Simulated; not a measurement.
A relaxed cell of AlIn3Sb4 is given with its symmetry left out. The cell was found from a structure generator's guess, not taken from experiment.

Theory: DFT PBE, scalar-relativistic, plane waves, PAW. Cutoff 420 eV, Γ-centred mesh, Gaussian smearing, no spin polarisation.

```
Al In Sb
1.0
     4.61398    0.00000    0.00000
     0.00000    4.61398    0.00000
     0.00000    0.00000   13.07367
Al In Sb
1 3 4
Cartesian
  2.3070 2.3070 0.0000
  0.0000 0.0000 9.9058
  0.0000 0.0000 3.1678
  2.3070 2.3070 6.5368
  2.3070 0.0000 11.6039
  0.0000 2.3070 1.4698
  2.3070 0.0000 4.8516
  0.0000 2.3070 8.2221
```

The zero of energy is the elements' standard structures at the same level; no fitted shifts are applied.

Question: What space group does it have?

Answer: P-4m2 (No. 115), with Al and In ordered on zinc blende sites. Conventional cell: a = 4.614 Å, c = 13.074 Å. Al is surrounded by 4 Sb at 2.74 Å; In on a site of symmetry 2mm is surrounded by 4 Sb at 2.86 Å; In on a site of symmetry -4m2 is surrounded by 4 Sb at 2.86 Å; Sb on its first site is surrounded by 2 Al at 2.74 Å and 2 In at 2.86 Å; 1 more site not described.

Question: How far does it lie from the elements in energy?

Answer: −0.13 eV/atom. It lies below the elements, which doesn't yet make it stable against other compounds or structures.

Question: Is it a metal?

Answer: There is no gap on the 8×8×4 mesh, but valence and conduction bands meet within 0.015 eV, so at this level it has a zero gap rather than a metal's Fermi surface.

The last run used an 8×8×4 mesh (in the run's order of axes) for its 8-atom cell and Gaussian smearing of 0.10 eV. Spin–orbit coupling, which can matter for Sb, is left out. The zero gap may come from the functional, which often closes small gaps. A later test with randomly moved atoms came back to the same energy, though modes that don't fit the test's cell weren't probed.

Wall time of the runs with 8 atoms in the input, where recorded: PBE single point, 6.2 s; PBE cell relaxation, 82 s. They ran on 4 threads of Arm Neoverse N1. Launch command: `dft run input.yaml --threads 4 --pin off --max-ram 8192MiB --backend cpu --events-out ev --progress --plain --runs-dir out`. This isn't a like-for-like benchmark. The hosts were shared, so the times are rough. The program was a development build.
